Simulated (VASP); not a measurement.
# GeSe: self-consistent run

GeSe, molecule in box, 2 atoms in the cell. TPSS; PAW potentials Ge_d, Se (PBE set).

The cell is changed on purpose: last atom moved by 0.04 Å along z.

What the run is for: forces.

## Input

INCAR:
```
METAGGA = TPSS
ISMEAR = 0
SIGMA = 0.03
LWAVE = F
LCHARG = F
ISIF = 0
PREC = Accurate
LASPH = T
LREAL = F
ALGO = Normal
EDIFF = 1E-7
NELM = 120
GGA_COMPAT = F
ENCUT = 560
EFERMI = MIDGAP
NELMDL = -8
LMIXTAU = T
```

KPOINTS:
```
k-points
0
Gamma
  1 1 1
```

POSCAR:
```
GeSe
1.0
    9.0000000000      0.0000000000      0.0000000000
    0.0000000000      9.0000000000      0.0000000000
    0.0000000000      0.0000000000     12.0000000000
Ge Se
1 1
Direct
    0.5014444400      0.5023333300      0.4138904600
    0.5014444400      0.5023333300      0.5951095400
```

Commands:
```
cat potpaw_PBE.64/Ge_d/POTCAR potpaw_PBE.64/Se/POTCAR > POTCAR
mpirun -np 1 vasp_gam > vasp.out
```

## Result

- Gap on the mesh (eV): 3.384
- Fermi level (eV): -4.426

Levels at the zone centre (eV from the valence top there):

| 1 | 2 | 3 |
|---|---|---|
| 0.000 | 0.000 | 3.384 |

The largest force is 0.522 eV/A.

VASP 6.6.1 took 207 s on 1 core (Intel Xeon 6975P-C (Granite Rapids)), a shared host.
